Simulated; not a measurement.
Six crystals in the rock salt structure, computed with r²SCAN (plane waves, PAW datasets (generated hard set); cutoff 700 eV), no spin polarisation, no spin–orbit coupling, Fermi–Dirac smearing of 0.1 eV, k-spacing 0.18 to 0.20 Å⁻¹.

Rank them by lattice constant, smallest first.
A. YbO
B. VO
C. SnO
D. PrO
E. CoO
F. FeO

E (4.064 Å), F (4.079 Å), B (4.163 Å), A (4.770 Å), D (4.940 Å), C (5.078 Å).

Model structures, not the usual forms at ambient conditions (metastable or hypothetical): SnO. The real material (CoO, FeO) is magnetic: without spin this is a model state, and volume, stiffness and gap can lie far from those of the magnetic ground state. Spin polarisation is left out, and a magnetic state may lie lower for VO. The open f shell of PrO is treated without spin here, so this is a model state and not the ground state. With an open f shell the self-consistent state may not be the lowest one. Potentials made with PBE were used with another functional.
